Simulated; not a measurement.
All numbers below come from DFT PBE, scalar-relativistic, plane waves, PAW. Settings: cutoff 420 eV, Γ-centred meshes spaced at most about 0.3 Å⁻¹, and about 0.25 Å⁻¹ or finer for metals (2π included), Gaussian smearing. No spin polarisation.

All energies are static (0 K, no zero-point motion).

Two relaxed structures of Si5N:

A.

```xyz
12
Lattice="5.7669 0.0000 0.0000 0.3939 5.9180 0.0000 0.8579 2.1200 5.8274" Properties=species:S:1:pos:R:3 pbc="T T T"
Si    6.3903    7.6096    5.8221
Si    2.6461    5.4425    0.0955
Si    5.8913    2.5890    2.1754
Si    2.4759    2.3019    2.3275
Si    2.7829    1.8664    0.0516
Si    6.0509    4.0626    5.7536
Si    4.8217    7.0459    3.2703
Si    2.0629    5.1803    4.5781
Si    5.1846    4.9076    2.2606
Si    2.8433    4.6220    2.3604
N     4.9301    6.9991    5.0223
N     2.0669    6.8779    5.1319
```

B.

```xyz
6
Lattice="5.7661 -1.3736 0.0000 5.7661 1.3736 0.0000 -1.8074 0.0000 5.6296" Properties=species:S:1:pos:R:3 pbc="T T T"
Si   11.2965    0.0000    0.2608
Si    3.0036    0.0000    2.3792
Si   -1.0638    0.0000    3.7192
Si    6.6654    0.0000    2.8564
Si    1.5275    0.0000    5.5657
N     6.1246    0.0000    1.1690
```

Problem. Which would you expect to be lower, and how large is the difference?

Solution. A is lower, by 233 meV/atom. A has space group P1 (No. 1), 16.6 Å³/atom and a gap of 0.59 eV on its mesh; B has space group Cm (No. 8), 14.9 Å³/atom and no gap. Counting Si atoms around N (those within 1.25 times the shortest such distance or 1.15 times the sum of covalent radii, 1.27 where that leaves under three), A and B both have N 3. A and B both hold Si–Si bonds in all directions. The lower one is the more open, so pressure narrows the difference. Origin: A, invented, then shaken at random and relaxed again; B, invented.

Kohn–Sham gaps at this level usually fall short of measured ones. Cells relaxed within their symmetry can be saddle points.
